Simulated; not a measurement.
# Equation of state of silver, omega (AlB2-type)

All numbers below come from DFT, revPBE, plane waves (420 eV) with PAW, scalar-relativistic. The PAW files were generated under PBE, with cores re-solved for the functional.

The cell is scaled uniformly from the relaxed one, with fractional coordinates and shape fixed. Energies are extrapolated to zero smearing, pressures are those at the given smearing. Magnetic state: spin not included.

| V (Å³/atom) | E − E₀ (meV/atom) | P (GPa) |
| --- | --- | --- |
| 16.599 | 82.9 | 13.72 |
| 17.353 | 33.0 | 7.84 |
| 18.108 | 7.3 | 3.37 |
| 18.862 | 0.0 | -0.03 |
| 19.616 | 6.7 | -2.62 |
| 20.371 | 24.1 | -4.58 |
| 21.125 | 49.4 | -6.04 |

Q: Fit a third-order Birch-Murnaghan equation.

A: V₀ = 18.84 Å³/atom, B₀ = 74 GPa, B₀′ = 5.9.

Run times: 7 timed runs behind this (revPBE equation of state; inputs of 3 atoms) needed 1.7 to 3.1 s of wall time each (median 2.1 s), on 2 threads (processor not recorded). The program was a development build.
